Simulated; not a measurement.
Relaxed sheet of MoSe$_{2}$ (a trial structure of the 1T type), cell area A = 9.069 Å²:

```
Mo Se
1.0
     3.23607    0.00000    0.00000
    -1.61804    2.80252    0.00000
     0.00000    0.00000   32.00000
Mo Se
1 2
Direct
  0.00000 0.00000 0.50000
  0.33333 0.66667 0.55420
  0.66667 0.33333 0.44580
```

Computed with DFT PBE+D3(BJ), scalar-relativistic, plane waves, PAW. Plane waves to 420 eV, a k mesh through Γ of 18×18×1 on the computed 3-atom cell and Gaussian smearing (0.10 eV); no spin polarisation. No periodic images along c.

Under biaxial strain, atoms relaxed, stress positive in compression; ΔE is the free energy at this smearing, of which the stress is the derivative:

```csv
strain (%),σxx (N/m),σyy (N/m),ΔE (meV/cell),thickness (Å)
-2,2.545,2.545,27.24,3.525
+2,-1.955,-1.955,23.47,3.411
```

(1) Which in-plane elastic constants follow from the stresses?

(2) Do the energies agree?

(3) The unstrained thickness between the outer atoms is 3.469 Å. How does it respond?

Answers

(1) With εxx = εyy = ε the tension along x is (C11 + C12)ε. The central difference gives C11 + C12 = (2.545 − (-1.955))/0.04 = 112.5 N/m and C22 + C12 = 112.5 N/m. The layer modulus for a change of area, (C11 + C22 + 2C12)/4, is 56.2 N/m.

(2) The second difference [ΔE(−ε) + ΔE(+ε)]/(A·ε²) = (27.24 + 23.47) meV/(9.069 Å² × 0.0004) × 16.02 N/m per eV/Å² = 223.9 N/m should equal C11 + C22 + 2C12 = 225.0 N/m; they differ by 0.5 %, so the two routes agree. The stress in compression and in tension differ in size because of the third-order constants.

(3) d ln t/dε = (3.411 − 3.525)/(3.469 × 0.04) = -0.82: the sheet thins as it is stretched, as its bonds turn towards the plane.

Cost: 6 runs of about 4.8 core-minutes in all, on Intel Xeon 6975P-C (Granite Rapids) (shared hosts).

The sheet stiffens under compression and softens under tension, the usual anharmonicity of a bonded layer: overlap repulsion rises steeply as the atoms approach, while the bonding restoring force weakens as they separate. The thickness response shows how the strain is taken up. Because the selenium planes move inwards on stretching, the Mo–Se bonds lengthen proportionally much less than the lattice, so much of the deformation goes into bond angles, which are softer than the covalent, partly polar bonds themselves.

The positive layer modulus shows resistance to a uniform change of area, not stability of the 1T structure. Octahedral Mo(IV) has two d electrons in a partly filled t2g-derived manifold, and the undistorted sheet is known to lower its energy by forming Mo–Mo bonded chains, a distortion that the three-atom cell excludes. The modulus therefore belongs to the constrained parent structure and probably doesn't carry over unchanged to the distorted phase. Equibiaxial loading also leaves C11 and C12 unseparated, so neither the in-plane Young's modulus nor the shear stiffness follows.
